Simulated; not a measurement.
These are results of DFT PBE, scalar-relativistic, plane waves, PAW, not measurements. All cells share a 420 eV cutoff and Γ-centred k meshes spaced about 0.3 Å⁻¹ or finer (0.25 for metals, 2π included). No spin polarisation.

Temperature and zero-point effects are left out.

Two forms of La3Hf2O3 were relaxed alike.

A.

```yaml
crystal:
  lattice:
    - [3.70999, 2.14196, 3.76702]
    - [-3.70999, 2.14196, 3.76702]
    - [0.00000, -4.28393, 3.76702]
  atoms:
    - { symbol: La, position: [0.43756, 0.91208, 0.43756] }
    - { symbol: La, position: [0.43756, 0.43756, 0.91208] }
    - { symbol: La, position: [0.91208, 0.43756, 0.43756] }
    - { symbol: Hf, position: [0.08829, 0.08829, 0.08829] }
    - { symbol: Hf, position: [0.83712, 0.83712, 0.83712] }
    - { symbol: O, position: [0.64850, 0.13006, 0.64850] }
    - { symbol: O, position: [0.64850, 0.64850, 0.13006] }
    - { symbol: O, position: [0.13006, 0.64850, 0.64850] }
```

B.

```yaml
crystal:
  lattice:
    - [3.01773, 1.74229, 6.81363]
    - [-3.01773, 1.74229, 6.81363]
    - [0.00000, -3.48458, 6.81363]
  atoms:
    - { symbol: La, position: [0.50000, 0.50000, 0.50000] }
    - { symbol: La, position: [0.12323, 0.12323, 0.12323] }
    - { symbol: La, position: [0.87677, 0.87677, 0.87677] }
    - { symbol: Hf, position: [0.28982, 0.28982, 0.28982] }
    - { symbol: Hf, position: [0.71018, 0.71018, 0.71018] }
    - { symbol: O, position: [0.50000, 0.50000, 0.00000] }
    - { symbol: O, position: [0.00000, 0.50000, 0.50000] }
    - { symbol: O, position: [0.50000, 0.00000, 0.50000] }
```

**Question.** Which is lower in energy, and by how much?

**Answer.** A is lower, by 31 meV/atom. A has space group R3m (No. 160), 22.5 Å³/atom and no gap on its mesh; B has space group R-3m (No. 166), 26.9 Å³/atom and no gap. Counting O atoms around Hf and La (those within 1.25 times the shortest such distance or 1.15 times the sum of covalent radii, 1.27 where that leaves under three; the shortest distance is added where it exceeds 1.18 times the sum of covalent radii; a slash parts the counts of unlike sites), A has La 3, Hf 3/9 from 3.8 Å and B has La 6 from 3.8 Å/6+3 from 3.9 Å, Hf 3. The denser one is the lower, and pressure would at first widen the difference. Both come from trial cells of a structure search, whose lowest cell (R-3m, 20.9 Å³/atom) lies 256 meV/atom below the lower of the two.

Spin–orbit coupling, which can matter for Hf, is left out. In R3m, R-3m an odd number of electrons in the primitive cell allows no gap without spin; a larger cell or a magnetic state could open one. A magnetic state wasn't ruled out in cells without spin, among them R3m, R-3m. Cells relaxed within their symmetry can be saddle points. Some candidate types were left out of the draw beforehand, so a known form may be missing.

Cost: 3 of the runs behind this (PBE cell relaxation; inputs of 8 atoms) needed 3 to 7.3 min of wall time each, on one thread of Arm Neoverse V2. Launch command: `dft run input.yaml --threads 1 --pin off --max-ram 2560MiB --backend cpu --events-out ev --progress --plain --runs-dir out`. The hosts were shared with other jobs. The program was a development build.
